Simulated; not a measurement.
# Two states of GdSi

```yaml
crystal:
  lattice:
    - [8.09729, 0.04545, -0.05479]
    - [0.02199, 4.01306, 0.03163]
    - [-0.03953, 0.04717, 5.88011]
  atoms:
    - { symbol: Gd, position: [0.18198, 0.22100, 0.42460] }
    - { symbol: Gd, position: [0.31700, 0.71201, 0.86542] }
    - { symbol: Gd, position: [0.68051, 0.22874, 0.12227] }
    - { symbol: Gd, position: [0.78838, 0.72343, 0.62623] }
    - { symbol: Si, position: [0.52380, 0.27223, 0.62070] }
    - { symbol: Si, position: [0.93743, 0.74552, 0.08881] }
    - { symbol: Si, position: [0.03136, 0.19973, 0.82901] }
    - { symbol: Si, position: [0.44463, 0.77005, 0.36845] }
```

Method: PBE; PAW, plane waves to 420 eV, 3×5×3 (shifted by 0.5, 0, 0 steps) mesh, fermi-dirac occupations (width 0.0244 eV), atoms fixed.

State A: Gd1 up, Gd2 up, Gd3 up, Gd4 up (collinear spin). State B: Gd1 down, Gd2 down, Gd3 up, Gd4 up (collinear spin).

Question: Compare the two self-consistent states.

Answer: State A is lower by 2.1 meV an atom at zero smearing. So small a gap isn't resolved on this mesh where a state is a metal.

| state | free energy (meV/atom) | largest moment in a small sphere (μB) | net moment (μB/cell) | gap on mesh (eV) | pressure (GPa) | largest force (eV/Å) |
| --- | --- | --- | --- | --- | --- | --- |
| A | 0.0 | 7.00 | 28.94 | metal | -1.8 | 2.55 |
| B | 2.0 | 7.01 | 0.11 | metal | -1.7 | 2.49 |

Origin: a strained cell with displaced atoms, so it need not be a known compound. Caveats: the k mesh is coarse if the cell is a metal; atoms or cell far from equilibrium; f shells without a U or exact exchange are poorly placed.

Timing: of two timed runs behind this (inputs of 8 atoms), the shorter needed 1.8 min of wall time and the longer 1.9 min, on one thread (processor not recorded). The program was a development build.
